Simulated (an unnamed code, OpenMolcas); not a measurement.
## A small benchmark: atomisation enthalpy at 298 K

9 molecules with two or more fluorines; the atomisation enthalpy at 298 K in kJ/mol, computed less measured. Shapes, held fixed at every level: PBE0-D4/def2-TZVP. Flexible molecules stand in one conformer, not always the lowest. Thermal terms are harmonic and unscaled (PBE0-D4/def2-TZVP); the spin-orbit lowering of the free atoms is taken from their spectra. Programs: unnamed code, OpenMolcas 26.06. Measured values: Active Thermochemical Tables, NIST-JANAF tables.

Levels: A = B3LYP/STO-3G; B = B3LYP/6-31G* (spherical functions); C = B3LYP-D4/def2-TZVPP; D = CCSD(T)/CBS estimate.

```csv
molecule,from tabulated heats,A,B,C,D
SF2 (sulfur difluoride),732,-107,-57,-16,-5
AlClF2 (SMILES [F][Al]([F])[Cl]),1609,+66,-75,-42,+10
BClF2 (chlorodifluoroborane),1736,+146,-5,-15,-5
BF3 (boron trifluoride),1944,+86,+5,-19,-7
S2F2 (Difluorodisulfane),1049,-166,-122,-28,-24
NF3 (nitrogen trifluoride),843,+103,+28,+9,-3
CH2F2 (difluoromethane),1763,+124,-5,-8,-1
CHF3 (trifluoromethane),1869,+3,+5,-17,-1
SiH2F2 (SMILES F[SiH2]F),1836,-22,-80,-41,-9
```

Task: Sum up the errors.

Result: 
```
                             level                   kind  mean error  mean absolute error  worst case
                      B3LYP/STO-3G          global hybrid       +25.9                 91.4        S2F2
B3LYP/6-31G* (spherical functions)          global hybrid       -34.0                 42.4        S2F2
               B3LYP-D4/def2-TZVPP          global hybrid       -19.7                 21.7      AlClF2
              CCSD(T)/CBS estimate  coupled cluster or CI        -5.0                  7.2        S2F2
```

On this set CCSD(T)/CBS estimate has the smallest mean absolute error and B3LYP/STO-3G the largest. B3LYP/STO-3G is too high in 6 of 9; B3LYP/6-31G* (spherical functions) is too low in 6 of 9; B3LYP-D4/def2-TZVPP is too low in 8 of 9; CCSD(T)/CBS estimate is too low in 8 of 9. The heats of SF2, AlClF2, NF3 come from older tables and can be uncertain by 10 kJ/mol or more. The tabulated values of BClF2, BF3, S2F2, SiH2F2 are in doubt (older tables, estimates, or at odds with other calculations) and kept here. Over the 5 molecules whose values aren't doubted the mean absolute errors are A 80.6; B 34.0; C 18.4; D 4.0. Rows in very small basis sets show the basis more than the method. The CBS estimate extrapolates MP2 from def2-TZVPP and def2-QZVPP and adds CCSD(T) − MP2 in the triple-zeta set, cores frozen. The set is small.

Run times: wall time, on various Arm Neoverse and Intel Xeon processors (where recorded). For example: B3LYP-D4/def2-TZVPP single point in the unnamed code (9 runs, 3 to 5 atoms), 0.4 to 1.7 s each on 2 to 4 threads; PBE0-D4/def2-TZVP vibrational analysis in the unnamed code (9 runs, 3 to 5 atoms), 2.9 to 21 s each on 2 to 4 threads. Some hosts were shared with other jobs. The unnamed code was a development build.
